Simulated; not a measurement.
Input and command of a calculation (plane waves; scalar-relativistic PAW potentials unless the input names others):

```yaml
crystal:
  lattice:
    - [20.9, 0.0, 0.0]
    - [0.0, 21.4, 0.0]
    - [0.0, 0.0, 4.2856127555]
  atoms:
    - { symbol: In, position: [0.7692023166, 0.5541854794, 0.5] }
    - { symbol: In, position: [0.6851673588, 0.6983585726, 1.0] }
    - { symbol: In, position: [0.5304218833, 0.7667838474, 0.5] }
    - { symbol: In, position: [0.3640527086, 0.7332865942, 0.0] }
    - { symbol: In, position: [0.2496047252, 0.6106942633, 0.5] }
    - { symbol: In, position: [0.2307976834, 0.4458145206, 1.0] }
    - { symbol: In, position: [0.3148326412, 0.3016414274, 0.5] }
    - { symbol: In, position: [0.4695781167, 0.2332161526, 1.0] }
    - { symbol: In, position: [0.6359472914, 0.2667134058, 0.5] }
    - { symbol: In, position: [0.7503952748, 0.3893057367, 1.0] }
    - { symbol: As, position: [0.782912211, 0.6230083175, 0.0] }
    - { symbol: As, position: [0.6548467579, 0.7619138665, 0.5] }
    - { symbol: As, position: [0.4676374961, 0.8007871403, 1.0] }
    - { symbol: As, position: [0.2927939697, 0.7247615189, 0.5] }
    - { symbol: As, position: [0.1970853339, 0.5628908013, 0.0] }
    - { symbol: As, position: [0.217087789, 0.3769916825, 0.5] }
    - { symbol: As, position: [0.3451532421, 0.2380861335, 0.0] }
    - { symbol: As, position: [0.5323625039, 0.1992128597, 0.5] }
    - { symbol: As, position: [0.7072060303, 0.2752384811, 1.0] }
    - { symbol: As, position: [0.8029146661, 0.4371091987, 0.5] }
basis:
  ecutwfc: 420
kpoints:
  mp_grid: { grid: [1, 1, 11] }
hamiltonian:
  xc: pbe
scf:
  occupations: { method: gaussian, width: 0.05 }
  lower_state_search: light
output:
  forces: true
  eigenvalues: true
  stress: true
```

```bash
dft run input.yaml --threads 4 --pin off --max-ram 11264MiB --backend cpu --events-out ev --progress --plain --runs-dir out
```

Abridged log:
```
Basis set: ecut = 420 eV, 37437 PW (Γ), exchange–correlation on 288×288×60 points (8 copies of the dense FFT grid, shifted against one another)
Bands: 168, of which v1, the nominal top of the filled ones, is band 140 counted from 1 (139 counted from 0)
Symmetry: 4 space group operations
k-points: 6 of 11
SCF iter   1: F=—  HF=-104538.188345 eV  |F-HF|=—  |Δ(HF+E_count)|=         —  Δρ=1.91e-3  dr2=1.67e-1  ethr=1.77e-3  ⟨swp⟩=6.7  Hψ=4042  notcnv=0  defer=15
SCF iter   2: F=—  HF=-104538.188985 eV  |F-HF|=—  |Δ(HF+E_count)|=   6.40e-4  Δρ=9.43e-4  dr2=5.89e-2  ethr=5.97e-5  ⟨swp⟩=3.0  Hψ=1507  notcnv=0  defer=116
SCF iter   3: F=—  HF=-104538.187746 eV  |F-HF|=—  |Δ(HF+E_count)|=   1.24e-3  Δρ=5.23e-4  dr2=7.20e-3  ethr=2.10e-5  ⟨swp⟩=2.0  Hψ=1095  notcnv=0  defer=80
automatic band count: iteration 3 solves 162 bands in place of 168: the levels show a gap, and the empty bands left out lie too high to hold charge; the band table lists the bands solved (type scf.n_extra_bands for more)
SCF iter   4: F=—  HF=-104538.195494 eV  |F-HF|=—  |Δ(HF+E_count)|=   7.75e-3  Δρ=1.57e-4  dr2=6.32e-4  ethr=2.57e-6  ⟨swp⟩=2.0  Hψ=1154  notcnv=0  defer=80
SCF iter   5: F=—  HF=-104538.196656 eV  |F-HF|=—  |Δ(HF+E_count)|=   1.16e-3  Δρ=3.55e-5  dr2=3.95e-5  ethr=2.26e-7  ⟨swp⟩=3.0  Hψ=1919  notcnv=0  defer=80
SCF iter   6: F=—  HF=-104538.196946 eV  |F-HF|=—  |Δ(HF+E_count)|=   2.91e-4  Δρ=1.55e-5  dr2=3.88e-5  ethr=1.41e-8  ⟨swp⟩=2.0  Hψ=1748  notcnv=0  defer=80
SCF iter   7: F=—  HF=-104538.196941 eV  |F-HF|=—  |Δ(HF+E_count)|=   5.12e-6  Δρ=8.04e-6  dr2=2.58e-6  ethr=1.39e-8  ⟨swp⟩=2.0  Hψ=1048  notcnv=0  defer=80
SCF iter   8: F=—  HF=-104538.196944 eV  |F-HF|=—  |Δ(HF+E_count)|=   3.08e-6  Δρ=2.87e-6  dr2=2.00e-7  ethr=9.23e-10  ⟨swp⟩=2.0  Hψ=1432  notcnv=0  defer=80
SCF iter   9: F=-104538.196945 eV  HF=-104538.196945 eV  |F-HF|=2.51e-8  |Δ(HF+E_count)|=   4.00e-7  Δρ=7.63e-7  dr2=1.55e-8  ethr=3.57e-11  ⟨swp⟩=13.5  Hψ=4059  notcnv=0
SCF 1 converged in 9 iterations: F = -104538.196945 eV  dr2 = 1.55e-8
SCF converged after 9 iterations
Free energy (F): -104538.196945 eV
Harris-Foulkes:  -104538.196945 eV  (|F-HF|=2.51e-8)
Internal energy: -104538.196945 eV  (E = F + TS)
E sigma→0 (E₀):  -104538.196945 eV
Fermi energy:    -0.841544 eV
--- Forces (eV/Å), atoms counted from 1 ---
  atom   1  In    -0.01233411    -0.00302856     0.00000000
  atom   2  In    -0.00839851    -0.00977611     0.00000000
  atom   3  In    -0.00091794    -0.01273858     0.00000000
  atom   4  In     0.00685026    -0.01092198     0.00000000
  atom   5  In     0.01189915    -0.00470898     0.00000000
  atom   6  In     0.01233411     0.00302856     0.00000000
  atom   7  In     0.00839851     0.00977611     0.00000000
  atom   8  In     0.00091794     0.01273858     0.00000000
  atom   9  In    -0.00685026     0.01092198     0.00000000
  atom  10  In    -0.01189915     0.00470898     0.00000000
  atom  11  As     0.00959830     0.00469293     0.00000000
  atom  12  As     0.00499198     0.00936789     0.00000000
  atom  13  As    -0.00162878     0.01057791     0.00000000
  atom  14  As    -0.00749536     0.00750649     0.00000000
  atom  15  As    -0.01059322     0.00173950     0.00000000
  atom  16  As    -0.00959830    -0.00469293     0.00000000
  atom  17  As    -0.00499198    -0.00936789     0.00000000
  atom  18  As     0.00162878    -0.01057791     0.00000000
  atom  19  As     0.00749536    -0.00750649     0.00000000
  atom  20  As     0.01059322    -0.00173950     0.00000000
--- Stress (GPa, compression-positive) ---
       -0.002366      -0.000007       0.000000
       -0.000007      -0.002319       0.000000
        0.000000       0.000000      -0.011853
  P = ⅓ Tr σ = -0.0055 GPa (-0.055 kbar)
```

Apart from outputs, empty bands and the relaxation, which only the reference makes, the input differs from a reference run on usual settings in scf.lower_state_search: not typed → "light". The reference, at the same geometry, ended its own course with pressure -0.01 GPa (averaged over a cell that holds vacuum), largest force 0.013 eV/Å, gap on the mesh 0.97 eV. This run converged in 9 SCF iterations with an energy at zero smearing within 0.01 meV/atom of the reference's, pressure -0.01 GPa (averaged over a cell that holds vacuum), largest force 0.013 eV/Å, gap on the mesh 0.97 eV.

The run took 22 s on 4 threads of Intel(R) Xeon(R) 6975P-C (Granite Rapids), with other jobs on the host, peak memory 6.4 GiB.